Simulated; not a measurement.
An input:

```yaml
crystal:
  lattice:
    - [-1.9061255949, 1.9063069645, 1.3472295379]
    - [1.9063069645, -1.9061255949, 1.3472295379]
    - [3.207978257, 3.207978257, -1.3468973591]
  atoms:
    - { symbol: W, position: [2.9823e-05, 0.999970177, 1.0] }
    - { symbol: W, position: [0.749970177, 0.250029823, 0.5] }
hamiltonian:
  xc: pbe
  pseudopotentials:
    kind: paw_fr
    paw:
      W: "pseudopotentials/W.paw"
basis:
  ecutwfc: 420
  fft_grid_basis: typed
kpoints:
  mp_grid: { grid: [13, 13, 7], shift: [0, 0, 0] }
magnetization:
  noncollinear: true
  spin_orbit: true
scf:
  occupations: { method: fermi_dirac, width: 0.1 }
```

Output

```
Engine: dft, x86_64-unknown-linux-gnu
Pseudopotentials: kind: paw_fr
Pseudopotential: W, paw_fr, valence charge 14, recommended cutoff 420 eV (normal) 
Functional definition: PBE
  parameter kappa = 0.804
  parameter beta = 0.06672455060314922
  exchange = pbe_x(kappa = kappa, mu = beta*pi^2/3)
  correlation = pbe_c(beta = beta)
non-collinear run that drives no moment, with spin-orbit: no starting moment large enough to seed its density (crystal.atoms[].spin), no starting occupations that ask for one, no magnetisation constraint and no magnetic field, so the semilocal B_xc is pinned to zero
Crystal: 2 atoms, lattice volume = 32.955 Å³
Basis set: ecut = 420 eV, 627 PW (Γ)
Bands: 36, of which v1, the nominal top of the filled ones, is band 28 counted from 1 (27 counted from 0)
Symmetry: 4 space group operations + 4 with time reversal
Magnetic group: BNS 15.86 (UNI 93), of the structure as read, at distance tolerance 3.2e-5 Å
k-points: 322 of 1183
Projection manifold: j_resolved (fully-relativistic pseudo-atomic orbitals)
Non-local potential: W, projectors of the file, l = 0: 3, l = 1: 4, l = 2: 4, l = 3: 2
PAW form: soft (Blöchl's): semilocal exchange-correlation on the pseudo side does not see the compensation charge
PAW one-centre angular grid: W, 590 points (default); XC on 64 Gauss nodes
Initial density: superposition of atomic densities (chi_scale 0.1, normalization cell)
Initial wavefunctions: pseudopotential atomic-orbital guess
Functional: x = pbe(κ = 0.804, μ = 0.2195149727645171), c = pbe(β = 0.06672455060314922)
SCF iter   1: F=—  HF=-20818.729746 eV  |F-HF|=—  |Δ(HF+E_count)|=         —  Δρ=5.93e-2  dr2=9.43e-1  dr2_m=0.00e0 (ungated)  ethr=3.10e-3  |M|=0.00e0 ∫|m|=0.00e0 μB  |m|>n=0.0e0 m-floor=0.0e0 τ_xc=0.0e0  β_m=0.30  ⟨swp⟩=5.4  Hψ=27320  notcnv=0
SCF iter   2: F=—  HF=-20818.575644 eV  |F-HF|=—  |Δ(HF+E_count)|=   1.54e-1  Δρ=4.47e-2  dr2=5.22e-1  dr2_m=0.00e0 (ungated)  ethr=3.10e-3  |M|=0.00e0 ∫|m|=0.00e0 μB  |m|>n=0.0e0 m-floor=0.0e0 τ_xc=0.0e0  β_m=0.65  ⟨swp⟩=2.0  Hψ=8127  notcnv=0  defer=136
SCF iter   3: F=—  HF=-20818.418196 eV  |F-HF|=—  |Δ(HF+E_count)|=   1.57e-1  Δρ=2.49e-3  dr2=6.77e-4  dr2_m=0.00e0 (ungated)  ethr=1.86e-3  |M|=0.00e0 ∫|m|=0.00e0 μB  |m|>n=0.0e0 m-floor=0.0e0 τ_xc=0.0e0  β_m=0.76  ⟨swp⟩=2.3  Hψ=10315  notcnv=0  defer=136
SCF iter   4: F=—  HF=-20818.418705 eV  |F-HF|=—  |Δ(HF+E_count)|=   5.09e-4  Δρ=3.92e-4  dr2=3.28e-5  dr2_m=0.00e0 (ungated)  ethr=2.42e-6  |M|=0.00e0 ∫|m|=0.00e0 μB  |m|>n=0.0e0 m-floor=0.0e0 τ_xc=0.0e0  β_m=0.83  ⟨swp⟩=2.0  Hψ=10699  notcnv=0  defer=130
SCF iter   5: F=—  HF=-20818.418714 eV  |F-HF|=—  |Δ(HF+E_count)|=   8.60e-6  Δρ=5.81e-5  dr2=8.72e-7  dr2_m=0.00e0 (ungated)  ethr=1.17e-7  |M|=0.00e0 ∫|m|=0.00e0 μB  |m|>n=0.0e0 m-floor=0.0e0 τ_xc=0.0e0  β_m=0.79  ⟨swp⟩=2.0  Hψ=9047  notcnv=0  defer=130
SCF iter   6: F=-20818.418714 eV  HF=-20818.418714 eV  |F-HF|=4.54e-9  |Δ(HF+E_count)|=   2.84e-7  Δρ=8.41e-6  dr2=1.26e-8  dr2_m=0.00e0 (ungated)  ethr=3.57e-10  |M|=0.00e0 ∫|m|=0.00e0 μB  |m|>n=0.0e0 m-floor=0.0e0 τ_xc=0.0e0  ⟨swp⟩=3.0  Hψ=13462  notcnv=0
SCF 1 converged in 6 iterations: F = -20818.418714 eV  dr2 = 1.26e-8
SCF converged after 6 iterations
Magnetization: |M| = 0.0000 μB,  M = (+0.0000, +0.0000, +0.0000) μB
Absolute magnetization: 0.0000 μB (∫|m|)
  site 0: m = (+0.0000, +0.0000, +0.0000) μB, |m| = 0.0000 μB  (R = 1.11 Å)
  site 1: m = (+0.0000, +0.0000, +0.0000) μB, |m| = 0.0000 μB  (R = 1.11 Å)
Free energy (F): -20818.418714 eV
Harris-Foulkes:  -20818.418714 eV  (|F-HF|=4.54e-9)
Internal energy: -20818.386297 eV  (E = F + TS)
E sigma→0 (E₀):  -20818.402505 eV
Entropy (-TS):   -0.032417 eV (-16.208 meV/atom)
Fermi energy:    21.349045 eV
--- Per-component energies (eV) ---
  E_band       = -193.981175
  E_kinetic    = 898.121859
  E_local      = -1263.420769  (includes V_loc(G=0)·N_el)
  E_nonlocal   = -7.981868
  E_hartree    = 451.537658
  E_xc         = -532.494611
  E_vxc        = -476.350569  (∫ρ·V_xc dr)
  E_paw        = -17166.396012  (= ΣΔE_a)
  E_vpaw       = -247.421969  (= ΣTr[D̂ρ^β])
  E_aug_tail   = -0.000128  (compensation charges beyond the density's cutoff)
  E_ewald      = -3197.752426
  E_smearing   = -0.032417  (= −TS)
  E_closure    = 0.000000  (closes the sum)
  Σ components = -20818.418714   (vs F -20818.418714, Δ=0.00e0)
```

Launched by

```sh
dft run input.yaml --threads 1 --pin off --max-ram 3584MiB --backend cpu --events-out ev --progress --plain --runs-dir out
```

On 1 thread of Intel(R) Xeon(R) Platinum 8259CL CPU @ 2.50GHz (Skylake/Cascade Lake) (shared host) this took about 53 s of wall time and 47 s of CPU time.
